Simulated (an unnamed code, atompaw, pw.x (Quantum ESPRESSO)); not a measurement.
**pw.x on sc Be: one setting changed**

Potential: PAW, atompaw 4.2.0.5, PBEsol; core [He], reference 2s2 2p0; waves: 2s (bound): rc 1.60 bohr; 2s channel at 0.55 Ry: rc 3.00 bohr; 2p (bound, empty): rc 3.00 bohr; 2p channel at 0.3 Ry: rc 3.00 bohr; 3d channel at 0.03 Ry: rc 3.00 bohr; 3d channel at 2.45 Ry: rc 3.00 bohr; local part: troulliermartins scheme with l = 3 at 0 Ry, radius 2.45 bohr; core correction: smooth core density matched at 2.15 bohr; augmentation: gaussian compensation charge, radius 2.60 bohr; PAW radius 3.00 bohr; waves and projectors: custom rrkj gramschmidtortho.

The reference run (k-mesh 15³, cutoffs 40/400 Ry, Fermi–Dirac 0.01 Ry, mixing_beta 0.4, conv_thr 1e-9, no spin) gives 1.13 GPa at 10.052 Å³/atom, where all-electron LAPW gives 0.82 GPa. This run, with its own iteration cap, changes tot_charge to 3, a wrong or extreme entry chosen on purpose.

```
&control
  calculation='scf', prefix='x', pseudo_dir='./', outdir='./tmp', tstress=.true., disk_io='none'
/
&system
  ibrav=0, nat=1, ntyp=1, ecutwfc=40, ecutrho=400, nbnd=8,
  occupations='smearing', smearing='fd', degauss=0.01, tot_charge=3
/
&electrons
  conv_thr=1e-09, mixing_beta=0.4, electron_maxstep=70
/
ATOMIC_SPECIES
Be 1.0 Be.UPF
CELL_PARAMETERS angstrom
  2.15816259 0.00000000 0.00000000
  0.00000000 2.15816259 0.00000000
  0.00000000 0.00000000 2.15816259
ATOMIC_POSITIONS crystal
Be 0.0000 0.0000 0.0000
K_POINTS automatic
15 15 15 0 0 0
```

```bash
pw.x < Be.scf.in > Be.scf.out
```

Problem. How does the run end?

Solution. It stops with "efermig: internal error, cannot bracket Ef".

```
Message from routine setup:
     using ibrav=0 with symmetry is DISCOURAGED, use correct ibrav instead
     lattice parameter (alat)  =       4.0783  a.u.
     unit-cell volume          =      67.8343 (a.u.)^3
     number of electrons       =        -1.00
     number of Kohn-Sham states=            8
     kinetic-energy cutoff     =      40.0000  Ry
     charge density cutoff     =     400.0000  Ry
     scf convergence threshold =      1.0E-09
     Exchange-correlation= SLA PW PSX PSC
     number of k points=   120  Fermi-Dirac smearing, width (Ry)=  0.0100
     negative rho (up, down):  1.000E+00 0.000E+00
     iteration #  1     ecut=    40.00 Ry     beta= 0.40
     Error in routine efermig (1):
     internal error, cannot bracket Ef
```

The run took about 1.4 s on one core of a shared host (Intel(R) Xeon(R) 6975P-C, 128 threads, 496 GiB, load 5).

Quantum ESPRESSO was version 7.5.
